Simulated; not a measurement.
The cell is La₃ScN₄, ordered on the wurtzite lattice (Pm) with 8 atoms a cell; cell and atoms were relaxed with r2SCAN. It is monoclinic, Pm (No. 6); a = 5.698 Å, b = 3.972 Å, c = 6.995 Å, β = 90.2° in the conventional setting, 19.79 Å³ an atom. Sc has 4 N at 2.06–2.26 Å; La has 4 N at 2.43–2.57 Å; La has 4 N at 2.36–2.53 Å; N has 1 Sc at 2.06 Å and 3 La at 2.36 Å; N has 4 La at 2.39–2.43 Å; N has 2 Sc at 2.26 Å and 2 La at 2.53–2.57 Å; N has 1 Sc at 2.15 Å and 3 La at 2.43–2.53 Å.

```xyz
8
Lattice="5.6978 0.0000 0.0116 0.0000 3.9720 0.0000 0.0120 0.0000 6.9954" Properties=species:S:1:pos:R:3 pbc="T T T"
Sc    0.0724    0.0000    4.6282
La    0.1304    1.9860    1.1585
La    3.0370    1.9860    5.7845
La    2.9884    0.0000    2.4419
N     3.7058    0.0000    4.6898
N     3.3938    1.9860    1.1793
N     0.5082    1.9860    5.6147
N     0.4564    0.0000    2.5136
```

4 runs of the program on this cell differ in the functional (and in the settings that go with it). Levels are in eV from each run's valence top; v1 is the last filled band, c1 the first empty one.

Run A, mean stress -0.9 GPa (compression positive):
```tsv
point	v2	v1	c1	c2
Γ	-0.71	-0.54	2.26	2.71
Z	-0.54	-0.46	2.56	3.05
D	-0.48	0.00	2.23	2.95
B	-0.97	-0.52	2.62	3.06
A	-1.46	-1.44	3.64	4.09
E	-0.93	-0.30	3.36	3.70
```

Run B, mean stress 0.0 GPa (compression positive):
```tsv
point	v2	v1	c1	c2
Γ	-0.67	-0.52	1.59	2.02
Z	-0.49	-0.45	1.89	2.35
D	-0.48	0.00	1.58	2.25
B	-0.92	-0.49	1.94	2.29
A	-1.41	-1.38	2.70	3.04
E	-0.90	-0.29	2.55	2.85
```

Run C, mean stress +0.6 GPa (compression positive):
```tsv
point	v2	v1	c1	c2
Γ	-0.64	-0.52	1.25	1.74
Z	-0.47	-0.44	1.62	2.03
D	-0.48	0.00	1.31	1.95
B	-0.89	-0.49	1.64	1.98
A	-1.37	-1.33	2.36	2.66
E	-0.88	-0.28	2.25	2.52
```

Run D, mean stress -0.8 GPa (compression positive):
```tsv
point	v2	v1	c1	c2
Γ	-0.72	-0.54	2.94	3.42
Z	-0.55	-0.46	3.28	3.77
D	-0.48	0.00	2.94	3.66
B	-0.98	-0.53	3.34	3.78
A	-1.48	-1.46	4.36	4.82
E	-0.93	-0.31	4.08	4.43
```

**Question.** Match the runs to PBE, r2SCAN, HSE06, PBE0.

**Answer.** A is HSE06, B is r2SCAN, C is PBE, D is PBE0. In order of the gap: PBE 1.25, r2SCAN 1.58, HSE06 2.23, PBE0 2.94 eV. The stress vanishes for r2SCAN, which relaxed the cell.

All values are calculated for a non-magnetic cell, which may be hypothetical.

Spin-orbit coupling is left out.

The stress of a hybrid is loosely converged in these runs.

The meshes of the hybrids are coarse, so their gaps aren't converged to the digits shown.

Wall times with 8 atoms in the input: PBE band structure, 5.4 s; r2SCAN single point, 6.6 s; r2SCAN relaxation, 30 s; PBE relaxation, 34 s; HSE06 single point, 80 s; PBE0 single point, 82 s. They ran on 4 threads of AMD EPYC 9R45 (Zen 5). Launch command: `dft run input.yaml --threads 4 --pin off --max-ram 6451MiB --backend cpu --events-out ev --progress --plain --runs-dir out`. This isn't a like-for-like benchmark. The hosts were shared, and the program was a development build.
